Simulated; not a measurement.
**ScPt (CsCl-type structure)**

The computed numbers are results of PBE, scalar-relativistic (no spin polarisation) in a plane-wave PAW code at 420 eV, 10×10×10 k-mesh, Gaussian smearing of 0.05 eV. The datasets are the program's generated set soft_2.

```
Sc Pt
1.0
     3.30485    0.00000    0.00000
     0.00000    3.30485    0.00000
     0.00000    0.00000    3.30485
Sc Pt
1 1
Direct
  0.00000 0.00000 0.00000
  0.50000 0.50000 0.50000
```

The start was a prototype's sites filled with these elements; the Crystallography Open Database holds the compound in this structure.

The run above is the reference. The same cell was run again with other input settings; several of them aren't fit for production, so the rows show the settings' effect and aren't properties of the material.

```tsv
keys changed	outcome	ΔE (meV/atom)	P (GPa)	gap on the mesh (eV)	cell moment (μB)	largest force component (eV/Å)	SCF iterations	rough core-seconds	new warnings
none (reference)	converged	0.0	0.0	metal	–	0.000	–	–	–
hamiltonian.xc: "pbe" → "lda"; basis.xc_grid: 3; hamiltonian.hubbard: {"sites": [{"species": "Sc", "l": "d", "u_eff": 1.0}], "double_counting": "fll"}	converged	–	-8.1	metal	–	0.000	9	4	filled band counts differ across k points
hamiltonian.hubbard: {"sites": [{"species": "Pt", "l": "d", "u_eff": 5.0}], "double_counting": "fll"}; hamiltonian.dispersion: "d4"	converged	–	-0.8	metal	–	0.000	9	4	filled band counts differ across k points
scf.eigensolver.kind: "davidson"; basis.precision: "f64"; scf.mixing.algorithm: "broyden"; scf.mixing.beta: 0.3; scf.occupations.width: 0.05 → null; scf.occupations.method: "gaussian" → "tetrahedron_uncorrected"	converged	30.7	0.2	metal	–	0.000	7	2.1	band table not solved further
scf.occupations.method: "gaussian" → "cold"; scf.n_extra_bands: 8	converged	0.0	0.0	metal	–	0.000	5	1.4	–
basis.xc_grid: 3; scf.convergence.dr2_threshold: 1e-11	converged	0.0	0.0	metal	–	0.000	7	1.6	–
```

These changes also left energy (to 0.1 meV/atom), pressure, gap, moment and forces as in the reference: scf.algorithm: "density_mixing".

ΔE is the energy with the smearing extrapolated to zero. It is left out where the change alters the Hamiltonian or the spin treatment. The varied runs start from atomic densities (corrected by the program's trained start where that serves), with the default search for lower states unless a row changes it.

(1) What happens with these changes: scf.occupations.width: 0.05 → null; scf.occupations.method: "gaussian" → "tetrahedron"; basis.xc_grid: 1?

(2) What happens with these changes: hamiltonian.xc: "pbe" → "revpbe"?

Answers:

(1) outcome converged, ΔE (meV/atom) -7.9, P (GPa) -0.1, gap on the mesh (eV) metal, largest force component (eV/Å) 0.000, SCF iterations 6, rough core-seconds 1.5, new warnings band table not solved further; tetrahedron derivatives may miss energy slope.

(2) outcome converged, P (GPa) 2.4, gap on the mesh (eV) metal, largest force component (eV/Å) 0.000, SCF iterations 6, rough core-seconds 1.6.

Changing scf.algorithm only steers the path to self-consistency, so the energy stays within 0.5 meV/atom.

The pair part of a dispersion correction pulls inward (a three-body part mostly pushes out), and in metals and ionic crystals with large ions it often overbinds.

1 further run (cut off, refused for memory, with changed atoms or starts, or in doubt) is left out.

Of the reference: Spin–orbit coupling, which matters for such heavy elements, is left out.

Hardware used for the timed runs behind this: 2 threads of Arm Neoverse V2. The hosts were shared, and the program was a development build.
